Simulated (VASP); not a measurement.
**GeSe in VASP 6.6.1, single-point calculation**

INCAR

```
LASPH = .TRUE.
ENCUT = 520
ALGO = Normal
IBRION = -1
EDIFF = 1E-7
GGA = PE
ISMEAR = -1
IVDW = 12
SIGMA = 0.02
NSW = 0
NBANDS = 17
LCHARG = .FALSE.
LREAL = .FALSE.
LWAVE = .FALSE.
ISIF = 2
NELM = 83
PREC = Accurate
```

KPOINTS

```
KPOINTS created by Atomic Simulation Environment
0
Gamma
8 8 8
0 0 0
```

POSCAR

```
Ge Se
 1.0000000000000000
     0.0000000000000000    2.8108905653999998    2.6984549428000002
     2.8108905653999998    0.0000000000000000    2.6984549428000002
     2.8108905653999998    2.8108905653999998    0.0000000000000000
 Ge  Se
   1   1
Cartesian
  0.0000000000000000  0.0000000000000000  0.0000000000000000
  2.8108905653999994  2.8108905653999994  2.6984549427999998
```

The recommended PBE PAW datasets give the neutral cell 20 valence electrons.

Command

```
mpirun -np 1 vasp_std
```

OSZICAR

```
N       E                     dE             d eps       ncg     rms          rms(c)
DAV:   1     0.115147310136E+03    0.11515E+03   -0.10024E+04  2194   0.245E+03
DAV:   2     0.531202715437E+01   -0.10984E+03   -0.10572E+03  2238   0.445E+02
DAV:   3    -0.812486248990E+01   -0.13437E+02   -0.13315E+02  2392   0.994E+01
DAV:   4    -0.845563953775E+01   -0.33078E+00   -0.33043E+00  2401   0.156E+01
DAV:   5    -0.845985578153E+01   -0.42162E-02   -0.42159E-02  2518   0.209E+00    0.341E+00
DAV:   6    -0.838164896655E+01    0.78207E-01   -0.19302E-01  2967   0.290E+00    0.208E+00
DAV:   7    -0.838253963848E+01   -0.89067E-03   -0.41355E-02  2297   0.104E+00    0.897E-01
DAV:   8    -0.838410708056E+01   -0.15674E-02   -0.51048E-03  2624   0.831E-01    0.839E-02
DAV:   9    -0.838406902983E+01    0.38051E-04   -0.61491E-04  2808   0.339E-01    0.355E-02
DAV:  10    -0.838409321975E+01   -0.24190E-04   -0.76271E-05  2407   0.588E-02    0.103E-02
DAV:  11    -0.838409513134E+01   -0.19116E-05   -0.19412E-05  2809   0.613E-02    0.297E-03
DAV:  12    -0.838409502258E+01    0.10876E-06   -0.11846E-06  2510   0.880E-03    0.201E-03
DAV:  13    -0.838409477054E+01    0.25204E-06   -0.14947E-07  2030   0.513E-03    0.675E-04
DAV:  14    -0.838409473803E+01    0.32517E-07   -0.24984E-08  1208   0.885E-04
   1 F= -.91059860E+01 E0= -.91059857E+01  d E =-.674057E-06
```

Standard output (part)

```
POSCAR found type information on POSCAR GeSe
 POSCAR found :  2 types and       2 ions
 LDA part: xc-table for (Slater+PW92), standard interpolation
 POSCAR, INCAR and KPOINTS ok, starting setup
 WAVECAR not read
 entering main loop
```

From OUTCAR

```
k-points           NKPTS =     59   k-points in BZ     NKDIM =     59   number of bands    NBANDS=     17

   NELECT =      20.0000    total number of electrons

   dimension x,y,z NGX =    30 NGY =   30 NGZ =   30
   dimension x,y,z NGXF=    60 NGYF=   60 NGZF=   60

  energy-cutoff  :      520.00
  volume of cell :       42.64
      direct lattice vectors                 reciprocal lattice vectors
     0.000000000  2.810890565  2.698454943    -0.177879568  0.177879568  0.185291217
     2.810890565  0.000000000  2.698454943     0.177879568 -0.177879568  0.185291217
     2.810890565  2.810890565  0.000000000     0.177879568  0.177879568 -0.185291217

 k-points in reciprocal lattice and weights: KPOINTS created by Atomic Simulation Env
   0.00000000  0.00000000  0.00000000       0.002
   0.12500000 -0.00000000  0.00000000       0.016
   0.25000000 -0.00000000  0.00000000       0.016
   0.37500000 -0.00000000  0.00000000       0.016
   0.50000000 -0.00000000  0.00000000       0.008
   0.12500000  0.12500000  0.00000000       0.004
   0.25000000  0.12500000  0.00000000       0.016
   0.37500000  0.12500000  0.00000000       0.016
   ...

 E-fermi :   5.8279

 k-point     1 :       0.0000    0.0000    0.0000
  band No.  band energies     occupation
      1     -19.4822      2.00000
      2     -19.4781      2.00000
      3     -19.4694      2.00000
      4     -19.4680      2.00000
      5     -19.4680      2.00000
      6      -9.5695      2.00000
      7       0.3840      2.00000
      8       2.8910      2.00000
      9       3.4226      2.00000
     10       3.4226      2.00000
     11       9.4975      0.00000
     12       9.4975      0.00000
     13      10.7130      0.00000
     14      11.4755      0.00000
     15      11.4755      0.00000
     16      11.8518      0.00000
     17      13.7522      0.00000

 k-point     2 :       0.1250   -0.0000    0.0000
  band No.  band energies     occupation
      1     -19.4823      2.00000
      2     -19.4778      2.00000
      3     -19.4698      2.00000
      4     -19.4675      2.00000
      5     -19.4673      2.00000
      6      -9.4062      2.00000
      7      -0.4911      2.00000
      8       3.0799      2.00000
      9       3.3998      2.00000
     10       3.8596      2.00000
     11       8.7015      0.00000
     12       8.7131      0.00000
     13       9.7626      0.00000
     14      11.6217      0.00000
     15      11.9406      0.00000
     16      12.1472      0.00000
     17      14.9383      0.00000

 k-point     3 :       0.2500   -0.0000    0.0000
  band No.  band energies     occupation
      1     -19.4830      2.00000
      2     -19.4773      2.00000
      3     -19.4710      2.00000
      4     -19.4662      2.00000
      5     -19.4654      2.00000
      6      -8.9465      2.00000
      7      -2.0511      2.00000
      8       3.2355      2.00000
      9       3.3748      2.00000
     10       4.6202      2.00000
     11       7.4398      0.00000
     12       7.4453      0.00000
     13       8.2947      0.00000
     14      12.2098      0.00000
     15      13.2043      0.00000
     16      13.2501      0.00000
     17      17.4800      0.00000

 ...

  Total      -0.26459    -0.26459     1.90479     0.00000    -0.00000    -0.00000
  in kB      -9.94136    -9.94136    71.56877     0.00000    -0.00000    -0.00000
  external pressure =       17.23 kB  Pullay stress =        0.00 kB

 POSITION                                       TOTAL-FORCE (eV/Angst)
 -----------------------------------------------------------------------------------
      0.00000      0.00000      0.00000        -0.000000      0.000000     -0.000000
      2.81089      2.81089      2.69845         0.000000      0.000000      0.000000
 -----------------------------------------------------------------------------------
    total drift:                               -0.000000      0.000000      0.000000

  FREE ENERGIE OF THE ION-ELECTRON SYSTEM (eV)
  ---------------------------------------------------
  free  energy   TOTEN  =        -9.1059860059 eV

  energy  without entropy=       -9.1059853319  energy(sigma->0) =       -9.10598567
```

It converged. Results: gap between bands v and c on the k mesh 0.37 eV; least direct gap on the k mesh 0.37 eV; pressure 1.7 GPa. Band v is the last that the valence electrons fill when counted band by band, and c is the next.

On sound settings PBE gives a gap of 0.37 eV on its mesh and a pressure of 4.5 GPa for the intended cell.

The run took about 42 s on one core of a shared host (Intel Xeon Platinum 8488C) and held 0.2 GiB at most.
